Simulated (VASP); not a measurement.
Runs of VASP 6.6.1 on CuF2. Symmetry: C2/m, No. 12, monoclinic system. The conventional cell has a = 5.188 Å, b = 3.180 Å, c = 3.658 Å, α = 90.00°, β = 90.04°, γ = 90.00°. Cu (site symmetry 2/m) is surrounded by 6 F at 1.93 to 2.14 Å. Around F (site symmetry m) lie 3 Cu at 1.93 to 2.14 Å. The cell comes from a database or a generator and needn't be the stable form of this composition.

```tsv
spin	U	fixed moment (μB)	gap on the mesh (eV)	pressure (GPa)	moment (μB)	largest force (eV/Å)
collinear, random start	Cu d U = 8 eV	-	3.03	-1.8	1.00	2.11
collinear, ferromagnetic start	Cu d U = 8 eV	-	3.03	-1.8	1.00	2.11
collinear, ferromagnetic start	Cu d U = 2 eV	0	-	1.5	0.00	1.68
collinear, random start	Cu d U = 2 eV	-	0.29	1.5	1.00	(b)
off	Cu d U = 8 eV	-	none	(a)	-	1.85
```

Alike in all rows: task single point; level PBEsol+U; potentials or basis VASP PAW PBE potentials, release 64 (Cu, F); cell as given; k mesh 7 × 7 × 5; cutoff (eV) 520; smearing gaussian 0.05 eV.

Q: Estimate the missing entries.

A: (a) -2.0; (b) 1.78.

Caveats: the PAW data sets were made with another functional, which shifts forces and pressure a little; an odd mesh through Γ misses points on the zone boundary, where band edges often lie (some runs); a cell with one magnetic atom can't hold antiferromagnetic order, which such compounds often take (some runs); the total moment is fixed, so each spin has its own Fermi level (some runs); an odd number of electrons without spin polarisation forces a metal (some runs); a magnetic or distorted state may lie lower (some runs); U without spin polarisation on a metal has little footing (some runs).

A gap of «none» marks a metal or a gap under the smearing width.

Cost: 5 timed runs behind this (PBEsol+U single point; inputs of 3 atoms) took 14 to 66 s of wall time each (median 53 s), on one MPI rank of Intel Xeon 6975P-C (Granite Rapids). Launch command: `mpirun -np 1 vasp_std > vasp.out`. The hosts were shared with other jobs, which can slow a run.
